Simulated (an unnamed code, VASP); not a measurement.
**SnTe2 in two plane-wave programs**

Aim: how closely do two programs agree when they are given the same cell, functional and k mesh? The cell is generated by rule, not measured, and may not be a known phase. The cell is taken from a series of runs on this material, whose earlier steps may have relaxed, scaled, displaced or heated it; both programs get it as it stands.

Method: plane waves, with VASP 6.6.1 beside it; PBE, in the unnamed code.

The structure was built from a prototype and need not be the compound's stable phase.

## 1. The starting structure

The structure is tetragonal, space group P4_12_12 (No. 92). The conventional cell has a = 7.058 Å, b = 7.058 Å, c = 8.848 Å, α = 90.00°, β = 90.00°, γ = 90.00°. Nearest to Sn lie 6 Te at 2.96 to 3.02 Å. Nearest to Te lie 3 Sn at 2.96 to 3.02 Å. Farther neighbours and most contacts between anions are not listed.

Structure file:

```cif
data_structure
_symmetry_space_group_name_H-M 'P4_12_12'
_symmetry_Int_Tables_number 92
_cell_length_a 7.0577
_cell_length_b 7.0577
_cell_length_c 8.8481
_cell_angle_alpha 90.000
_cell_angle_beta 90.000
_cell_angle_gamma 90.000
_cell_volume 440.74
loop_
_atom_site_label
_atom_site_type_symbol
_atom_site_symmetry_multiplicity
_atom_site_Wyckoff_symbol
_atom_site_fract_x
_atom_site_fract_y
_atom_site_fract_z
_atom_site_occupancy
Sn1 Sn 4 a 0.00174 0.99826 0.75000 1
Te1 Te 8 b 0.29818 0.30596 0.75107 1
```

## 2. VASP: single point, PBE, pair 1

With cell and atoms fixed, the geometry can't cause a difference; cores, projectors, grids and the points listed under the comparison can.

Lines of VASP's logs that name or quote its potential files are left out.

File INCAR:

```
SYSTEM = SnTe2
PREC = Accurate
ENCUT = 500
EDIFF = 1E-06
NELM = 120
ISMEAR = 1
SIGMA = 0.2
LREAL = .FALSE.
ALGO = Normal
GGA = PE
NBANDS = 64
LORBIT = 11
LWAVE = .FALSE.
LCHARG = .FALSE.
ISIF = 2
LASPH = .TRUE.
GGA_COMPAT = .FALSE.
KPAR = 2
```

File POSCAR:

```
SnTe2
1.0
    7.0577214653      0.0000000000      0.0000000000
    0.0000000000      7.0577214653      0.0000000000
    0.0000000000      0.0000000000      8.8481204969
Sn Te
4 8
Direct
    0.0017376298      0.9982623702      0.0000000000
    0.9982623702      0.0017376298      0.5000000000
    0.5017376298      0.5017376298      0.2500000000
    0.4982623702      0.4982623702      0.7500000000
    0.2981766840      0.3059619351      0.0010749300
    0.3059619351      0.2981766840      0.4989250700
    0.6940380649      0.7018233160      0.9989250700
    0.7018233160      0.6940380649      0.5010749300
    0.7981766840      0.1940380649      0.2489250700
    0.8059619351      0.2018233160      0.7510749300
    0.1940380649      0.7981766840      0.2510749300
    0.2018233160      0.8059619351      0.7489250700
```

File KPOINTS:

```
Automatic mesh
0
Gamma
6 6 4
0 0 0
```

Potentials, in the order of the species: Sn_d and Te (PBE family, release 64).

On the command line:

```sh
$ mpirun -np 2 vasp_std
```

Numbers of over 12 decimals in the logs are rounded to 6 here.

Log:

```text
[banner, memory and clock lines left out]
running    2 mpi-ranks, on    1 nodes
 distrk:  each k-point on    1 cores,    2 groups
 distr:  one band on    1 cores,    1 groups

 POSCAR found type information on POSCAR SnTe
 POSCAR found :  2 types and      12 ions
 LDA part: xc-table for (Slater+PW92), standard interpolation
 POSCAR, INCAR and KPOINTS ok, starting setup
 FFT: planning ... GRIDC
 FFT: planning ... GRID_SOFT
 FFT: planning ... GRID
 WAVECAR not read
 entering main loop
       N       E                     dE             d eps       ncg     rms          rms(c)
DAV:   1     0.955490907249E+03    0.95549E+03   -0.42481E+04  3840   0.162E+03
DAV:   2     0.115274989007E+03   -0.84022E+03   -0.81597E+03  4000   0.405E+02
DAV:   3    -0.295474284034E+02   -0.14482E+03   -0.14058E+03  4464   0.171E+02
DAV:   4    -0.395681998064E+02   -0.10021E+02   -0.98032E+01  4488   0.453E+01
DAV:   5    -0.399753634197E+02   -0.40716E+00   -0.40581E+00  5376   0.939E+00    0.108E+01
DAV:   6    -0.395028428836E+02    0.47252E+00   -0.10907E+00  4800   0.579E+00    0.769E+00
DAV:   7    -0.395010968460E+02    0.17460E-02   -0.42255E-01  4776   0.222E+00    0.115E+00
DAV:   8    -0.394902641419E+02    0.10833E-01   -0.66404E-02  4760   0.136E+00    0.583E-01
DAV:   9    -0.394916127215E+02   -0.13486E-02   -0.57326E-03  4848   0.308E-01    0.925E-02
DAV:  10    -0.394916624506E+02   -0.49729E-04   -0.49750E-04  5064   0.108E-01    0.465E-02
DAV:  11    -0.394917331769E+02   -0.70726E-04   -0.10256E-04  4368   0.342E-02    0.113E-02
DAV:  12    -0.394917398408E+02   -0.66639E-05   -0.15259E-05  4192   0.187E-02    0.491E-03
DAV:  13    -0.394917391554E+02    0.68538E-06   -0.15637E-06  2752   0.651E-03
   1 F= -.39491739E+02 E0= -.39490417E+02  d E =-.396556E-02
```

OUTCAR, selected parts (step 2):

```text
ion  position               nearest neighbor table
   1  0.002  0.998  0.000-  11 2.96  12 2.96   9 2.97  10 2.97   5 3.02   7 3.02
   2  0.998  0.002  0.500-   9 2.96  10 2.96  11 2.97  12 2.97   6 3.02   8 3.02
   3  0.502  0.502  0.250-   7 2.96   8 2.96   5 2.97   6 2.97   9 3.02  11 3.02
   4  0.498  0.498  0.750-   5 2.96   6 2.96   7 2.97   8 2.97  10 3.02  12 3.02
   5  0.298  0.306  0.001-   4 2.96   3 2.97   1 3.02
   6  0.306  0.298  0.499-   4 2.96   3 2.97   2 3.02
   7  0.694  0.702  0.999-   3 2.96   4 2.97   1 3.02
   8  0.702  0.694  0.501-   3 2.96   4 2.97   2 3.02
   9  0.798  0.194  0.249-   2 2.96   1 2.97   3 3.02
  10  0.806  0.202  0.751-   2 2.96   1 2.97   4 3.02
  11  0.194  0.798  0.251-   1 2.96   2 2.97   3 3.02
  12  0.202  0.806  0.749-   1 2.96   2 2.97   4 3.02

  LATTYP: Found a simple tetragonal cell.
 ALAT       =     7.0577214653
 C/A-ratio  =     1.2536794687

 Subroutine GETGRP returns: Found  8 space group operations
 (whereof  2 operations were pure point group operations)

The static configuration has the point symmetry C_2 .
 The point group associated with its full space group is D_4 .

 Found     30 irreducible k-points:

   k-points           NKPTS =     30   k-points in BZ     NKDIM =     30   number of bands    NBANDS=     64

   dimension x,y,z NGX =    54 NGY =   54 NGZ =   70
   dimension x,y,z NGXF=   108 NGYF=  108 NGZF=  140

   ENCUT  =  500.0 eV  36.75 Ry    6.06 a.u.  12.87 12.87 16.13*2*pi/ulx,y,z

   NELECT =     104.0000    total number of electrons

 k-points in reciprocal lattice and weights: Automatic mesh
   0.00000000  0.00000000  0.00000000       0.007
   0.16666667  0.00000000  0.00000000       0.028
   0.33333333  0.00000000  0.00000000       0.028
   0.50000000  0.00000000  0.00000000       0.014
   0.16666667  0.16666667  0.00000000       0.028
   0.33333333  0.16666667  0.00000000       0.056
   0.50000000  0.16666667  0.00000000       0.028
   0.33333333  0.33333333  0.00000000       0.028
   0.50000000  0.33333333  0.00000000       0.028
[...]
0.50000000  0.33333333  0.50000000       0.028
   0.50000000  0.50000000  0.50000000       0.007

 average (electrostatic) potential at core
       1-102.8813       2-102.8813       3-102.8813       4-102.8813       5 -89.6367
       6 -89.6367       7 -89.6367       8 -89.6367       9 -89.6367      10 -89.6367
      11 -89.6367      12 -89.6367

 E-fermi :   4.3855

 k-point     1 :       0.0000    0.0000    0.0000
  band No.  band energies     occupation
    ...
     48       3.3684      2.00000
     49       3.7109      2.00002
     50       3.7109      2.00002
     51       4.3414      1.36355
     52       4.3414      1.36355
     53       4.6868     -0.05471
     54       4.6868     -0.05471
     55       4.9759     -0.00024
     56       5.0420     -0.00004
     57       6.2638     -0.00000
    ...

 k-point     2 :       0.1667    0.0000    0.0000
  band No.  band energies     occupation
    ...
     48       3.4111      2.00000
     49       3.7374      2.00005
     50       3.7961      2.00025
     51       4.2370      1.94787
     52       4.3520      1.27947
     53       4.7916     -0.01447
     54       4.8767     -0.00281
     55       4.8770     -0.00280
     56       4.9870     -0.00018
     57       6.3239     -0.00000
    ...

 k-point     3 :       0.3333    0.0000    0.0000
  band No.  band energies     occupation
    ...
     48       3.6898      2.00001
     49       3.8046      2.00032
     50       3.8809      2.00209
     51       3.9249      2.00533
     52       4.3229      1.50252
     53       4.6254     -0.07071
     54       4.7724     -0.01966
     55       5.1791     -0.00000
     56       5.1799     -0.00000
     57       6.5535     -0.00000
    ...

  Total       -0.0859972     -0.0859972     -0.0659242      0.0000000      0.0000000      0.0000000
  in kB       -0.3126186     -0.3126186     -0.2396489      0.0000000      0.0000000      0.0000000
  external PRESSURE =      -0.2882954 kB  Pullay stress =       0.0000000 kB

  energy-cutoff  :      500.00
  volume of cell :      440.74
      direct lattice vectors                 reciprocal lattice vectors
     7.057721465  0.000000000  0.000000000     0.141688788  0.000000000  0.000000000
     0.000000000  7.057721465  0.000000000     0.000000000  0.141688788  0.000000000
     0.000000000  0.000000000  8.848120497     0.000000000  0.000000000  0.113018352

 POSITION                                       TOTAL-FORCE (eV/Angst)
 -----------------------------------------------------------------------------------
      0.01226      7.04546      0.00000         0.017489     -0.017489      0.000000
      7.04546      0.01226      4.42406        -0.017489      0.017489      0.000000
      3.54112      3.54112      2.21203         0.017489      0.017489      0.000000
      3.51660      3.51660      6.63609        -0.017489     -0.017489      0.000000
      2.10445      2.15939      0.00951        -0.045121      0.038801      0.014871
      2.15939      2.10445      4.41455         0.038801     -0.045121     -0.014871
      4.89833      4.95327      8.83861        -0.038801      0.045121     -0.014871
      4.95327      4.89833      4.43357         0.045121     -0.038801      0.014871
      5.63331      1.36947      2.20252        -0.045121     -0.038801     -0.014871
      5.68825      1.42441      6.64560         0.038801      0.045121      0.014871
      1.36947      5.63331      2.22154        -0.038801     -0.045121      0.014871
      1.42441      5.68825      6.62658         0.045121      0.038801     -0.014871
 -----------------------------------------------------------------------------------
    total drift:                                0.000000     -0.000000      0.000000

  FREE ENERGIE OF THE ION-ELECTRON SYSTEM (eV)
  ---------------------------------------------------
  free  energy   TOTEN  =       -39.4917391554 eV

  energy  without entropy=      -39.4877735982  energy(sigma->0) =      -39.49041730

 total charge
# of ion       s       p       d       tot
------------------------------------------
    1        1.177   0.912  10.026  12.116
    2        1.177   0.912  10.026  12.116
    3        1.177   0.912  10.026  12.116
    4        1.177   0.912  10.026  12.116
    5        1.395   1.926   0.021   3.341
    6        1.395   1.926   0.021   3.341
    7        1.395   1.926   0.021   3.341
    8        1.395   1.926   0.021   3.341
    9        1.395   1.926   0.021   3.341
   10        1.395   1.926   0.021   3.341
   11        1.395   1.926   0.021   3.341
   12        1.395   1.926   0.021   3.341
--------------------------------------------------
tot         15.867  19.058  40.270  75.196

[... 3 further parts left out ...]
```

The run ends at a pressure of -0.03 GPa, with forces up to 0.061 eV/Å.

## 3. The unnamed code: single point, PBE, pair 1

The unnamed code runs on its default PAW (the set named soft_2) files.

The same cell, functional, mesh and smearing now go to the unnamed code, which takes its cutoff from its data sets.

File input.yaml:

```yaml
crystal:
  lattice:
    - [7.0577214653, 0.0, 0.0]
    - [0.0, 7.0577214653, 0.0]
    - [0.0, 0.0, 8.8481204969]
  atoms:
    - { symbol: Sn, position: [0.0017376298, -0.0017376298, 0.0] }
    - { symbol: Sn, position: [-0.0017376298, 0.0017376298, 0.5] }
    - { symbol: Sn, position: [0.5017376298, 0.5017376298, 0.25] }
    - { symbol: Sn, position: [0.4982623702, 0.4982623702, 0.75] }
    - { symbol: Te, position: [0.298176684, 0.3059619351, 0.00107493] }
    - { symbol: Te, position: [0.3059619351, 0.298176684, 0.49892507] }
    - { symbol: Te, position: [0.6940380649, 0.701823316, -0.00107493] }
    - { symbol: Te, position: [0.701823316, 0.6940380649, 0.50107493] }
    - { symbol: Te, position: [0.798176684, 0.1940380649, 0.24892507] }
    - { symbol: Te, position: [0.8059619351, 0.201823316, 0.75107493] }
    - { symbol: Te, position: [0.1940380649, 0.798176684, 0.25107493] }
    - { symbol: Te, position: [0.201823316, 0.8059619351, 0.74892507] }
kpoints:
  mp_grid: { grid: [6, 6, 4] }
hamiltonian:
  xc: pbe
scf:
  occupations: { method: methfessel_paxton, width: 0.2 }
output:
  forces: true
  stress: true
  eigenvalues: true
```

On the command line:

```sh
$ dft run input.yaml --threads 4 --pin off --max-ram 14336MiB --backend cpu --events-out ev --progress --plain --runs-dir out
```

Log:

```text
Engine: dft, aarch64-unknown-linux-gnu
Pseudopotentials: kind: paw
Pseudopotential: Sn, paw, valence charge 14, recommended cutoff 420 eV (normal), Sn.paw
Pseudopotential: Te, paw, valence charge 16, recommended cutoff 420 eV (normal), Te.paw
Functional definition: PBE
  parameter kappa = 0.804
  parameter beta = 0.066725
  exchange = pbe_x(kappa = kappa, mu = beta*pi^2/3)
  correlation = pbe_c(beta = beta)
Crystal: 12 atoms, lattice volume = 440.738 Å³
Basis set: ecut = 420 eV, 8609 PW (Γ), exchange–correlation on 96×96×120 points (8 copies of the dense FFT grid, shifted against one another)
Bands: 111, of which v1, the nominal top of the filled ones, is band 92 counted from 1 (91 counted from 0)
Symmetry: 8 space group operations
Space group: P41212 (ITA 92), of the structure as read, at distance tolerance 7.6e-5 Å
k-points: 30 of 144 (time reversal used)
Non-local potential: Sn, projectors of the file, l = 0: 2, l = 1: 2, l = 2: 2, l = 3: 2
Non-local potential: Te, projectors of the file, l = 0: 2, l = 1: 2, l = 2: 2, l = 3: 2
PAW form: soft (Blöchl's): semilocal exchange-correlation on the pseudo side does not see the compensation charge
PAW one-centre angular grid: Sn, 590 points (default); XC on 64 Gauss nodes
PAW one-centre angular grid: Te, 590 points (default); XC on 64 Gauss nodes
Initial density: superposition of atomic densities (neutral atoms: chi_scale 0, normalization atom), corrected by the library's trained network
Initial wavefunctions: pseudopotential atomic-orbital guess
Functional: x = pbe(κ = 0.804, μ = 0.219515), c = pbe(β = 0.066725)
SCF iter   1: F=—  HF=-79935.474238 eV  |F-HF|=—  |Δ(HF+E_count)|=         —  Δρ=1.81e-3  dr2=1.41e-2  ethr=1.77e-3  ⟨swp⟩=7.2  Hψ=13174  notcnv=0
preconditioner: auto → LDOS  [metal: Δε(μ)=0.026 eV  Ē_g=8.120 eV  σ=0.200 eV  W_gap=0.11  n_scr=98 (ndim 8)  ℏωp=14.2 eV  f_vac=0.081  D(μ)=9.77/eV (n_scr^D=64)  β→1.0]
SCF iter   2: F=—  HF=-79935.471133 eV  |F-HF|=—  |Δ(HF+E_count)|=   3.11e-3  S|Δr|=    0.00e0  Δρ=7.25e-4  dr2=1.85e-3  ethr=7.64e-6  ⟨swp⟩=2.2  Hψ=6621  notcnv=0
SCF iter   3: F=—  HF=-79935.470328 eV  |F-HF|=—  |Δ(HF+E_count)|=   8.04e-4  S|Δr|=    0.00e0  Δρ=3.03e-4  dr2=3.12e-4  ethr=1.01e-6  ⟨swp⟩=2.0  Hψ=5813  notcnv=0
SCF iter   4: F=—  HF=-79935.470195 eV  |F-HF|=—  |Δ(HF+E_count)|=   1.33e-4  S|Δr|=    0.00e0  Δρ=6.53e-5  dr2=1.35e-5  ethr=1.70e-7  ⟨swp⟩=2.0  Hψ=5802  notcnv=0
SCF iter   5: F=—  HF=-79935.470233 eV  |F-HF|=—  |Δ(HF+E_count)|=   3.78e-5  S|Δr|=    0.00e0  Δρ=2.14e-5  dr2=1.92e-6  ethr=7.34e-9  ⟨swp⟩=2.0  Hψ=5839  notcnv=0
SCF iter   6: F=-79935.470233 eV  HF=-79935.470233 eV  |F-HF|=1.35e-8  |Δ(HF+E_count)|=   1.77e-8  S|Δr|=    0.00e0  Δρ=5.19e-6  dr2=9.01e-8  ethr=5.43e-11  ⟨swp⟩=10.9  Hψ=19283  notcnv=0
SCF 1 converged in 6 iterations: F = -79935.470233 eV  dr2 = 9.01e-8
  greatest PAW one-centre occupation: 0.998 electrons in one spin orbital (limit 2), on the Te atom at site 9 (counted from 0), in its partial waves of l = 2
SCF converged after 6 iterations
Stability not checked: this state was not tested for a lower state beside it, because cold or Methfessel-Paxton smearing, or corrected tetrahedra, fill the levels in a way that the test cannot read (fill_not_monotonic; see scf.lower_state_search)
Free energy (F): -79935.470233 eV
Harris-Foulkes:  -79935.470233 eV  (|F-HF|=1.35e-8)
Internal energy: -79935.466330 eV  (E = F + TS)
E sigma→0 (E₀):  -79935.469257 eV
Entropy (-TS):   -0.003903 eV (-0.325 meV/atom)
Fermi energy:    6.799940 eV
Step filling:    the computed levels leave a gap of 0.0000 eV = 0.0 smearing widths at the electron count; against every level under it full and every level over it empty, smearing changes F+E_penalty+E_count by +0.064 meV and its σ→0 estimate by +1.040 meV
--- Per-component energies (eV) ---
  E_band       = -2818.068116
  E_kinetic    = 2182.825769
  E_local      = -16241.421945  (includes V_loc(G=0)·N_el)
  E_nonlocal   = -2608.934816
  E_hartree    = 9763.945069
  E_xc         = -2516.020193
  E_vxc        = -1206.180932  (∫ρ·V_xc dr)
  E_paw        = -53851.205640  (= ΣΔE_a)
  E_vpaw       = -4472.225101  (= ΣTr[D̂ρ^β])
  E_aug_tail   = -0.001572  (compensation charges beyond the density's cutoff)
  E_ewald      = -16664.653002
  E_smearing   = -0.003903  (= −TS)
  E_closure    = -0.000000  (closes the sum)
  Σ components = -79935.470233   (vs F -79935.470233, Δ=0.00e0)
--- Forces (eV/Å), atoms counted from 1 ---
  atom   1  Sn     0.01761750    -0.01761750    -0.00000000
  atom   2  Sn    -0.01761750     0.01761750     0.00000000
  atom   3  Sn     0.01761750     0.01761750     0.00000000
  atom   4  Sn    -0.01761750    -0.01761750     0.00000000
  atom   5  Te    -0.04378137     0.04117172     0.01475977
  atom   6  Te     0.04117172    -0.04378137    -0.01475977
  atom   7  Te    -0.04117172     0.04378137    -0.01475977
  atom   8  Te     0.04378137    -0.04117172     0.01475977
  atom   9  Te    -0.04378137    -0.04117172    -0.01475977
  atom  10  Te     0.04117172     0.04378137     0.01475977
  atom  11  Te    -0.04117172    -0.04378137     0.01475977
  atom  12  Te     0.04378137     0.04117172    -0.01475977
  max |Σ_I F_I| component: 6.94e-18 eV/Å
--- Stress (GPa, compression-positive) ---
       -0.008751       0.000000       0.000000
        0.000000      -0.008751       0.000000
        0.000000       0.000000      -0.015808
  P = ⅓ Tr σ = -0.0111 GPa (-0.111 kbar)
--- Band table (eV; the first three rows and the last of 30) ---
  k-point 0: bands = [... 88 lower, 6.1233, 6.1233, 6.7556, 6.7556, 7.1011, 7.1011, 7.3915, 7.4573, ... 15 higher]
  k-point 1: bands = [... 88 lower, 6.2674, 6.5553, 6.7056, 6.7825, 6.8611, 7.2509, 7.7434, 7.9499, ... 15 higher]
  k-point 2: bands = [... 88 lower, 6.5072, 6.5072, 6.8483, 6.8483, 6.8491, 6.8491, 8.3392, 8.3392, ... 15 higher]
  k-point 29: bands = [... 88 lower, 6.4724, 6.4724, 6.4724, 6.4724, 7.4226, 7.4226, 7.4226, 7.4226, ... 15 higher]
```

It took 31 s on 4 threads of Arm Neoverse V2, shared host; peak memory 1.8 GiB.

Reading the cycles: dr2 is the Hartree energy of the density residual (eV), the measure of convergence; HF is the Harris–Foulkes estimate of the energy, which meets the free energy F at convergence.

The run ends at a pressure of -0.01 GPa, with forces up to 0.062 eV/Å.

## 4. Side by side

Known differences besides the potentials themselves: the data sets hold 184 valence electrons in the unnamed code (on its default PAW (the set named soft_2) files) and 104 in VASP; the cutoff is 420 eV in the unnamed code and 500 eV in VASP. Total energies have different zeros and are not compared.

Compared:

| quantity | unnamed code | VASP | difference |
| --- | --- | --- | --- |
| pressure (GPa) | -0.01 | -0.03 | +0.02 |

Forces on 8 of the 12 atoms, those with the largest forces and the largest differences (eV/Å; atoms numbered as in POSCAR):

| atom | unnamed code x, y, z | VASP x, y, z |
| --- | --- | --- |
| Te5 | -0.044, 0.041, 0.015 | -0.045, 0.039, 0.015 |
| Te6 | 0.041, -0.044, -0.015 | 0.039, -0.045, -0.015 |
| Te7 | -0.041, 0.044, -0.015 | -0.039, 0.045, -0.015 |
| Te8 | 0.044, -0.041, 0.015 | 0.045, -0.039, 0.015 |
| Te9 | -0.044, -0.041, -0.015 | -0.045, -0.039, -0.015 |
| Te10 | 0.041, 0.044, 0.015 | 0.039, 0.045, 0.015 |
| Te11 | -0.041, -0.044, 0.015 | -0.039, -0.045, 0.015 |
| Te12 | 0.044, 0.041, -0.015 | 0.045, 0.039, -0.015 |

The forces differ by 1.3 meV/Å r.m.s., which is 4.3 % of the r.m.s. force of 0.030 eV/Å (both taken over all components).

[end of part 1 of 2]

[Lines on the potential files, build, host, timing and source positions are cut from VASP's logs without a mark.]

[Logs are printed without paths, hosts, clocks, repeated set-up lines and the standing remarks that a program may print on its own settings, such as how far it seeks lower states.]

[Hosts, paths, dates, database ids (printed as entryN), source tags and the programs' standing remarks are cut or masked in the printed files.]

[VASP runs that did not converge can be left out without a line of their own.]
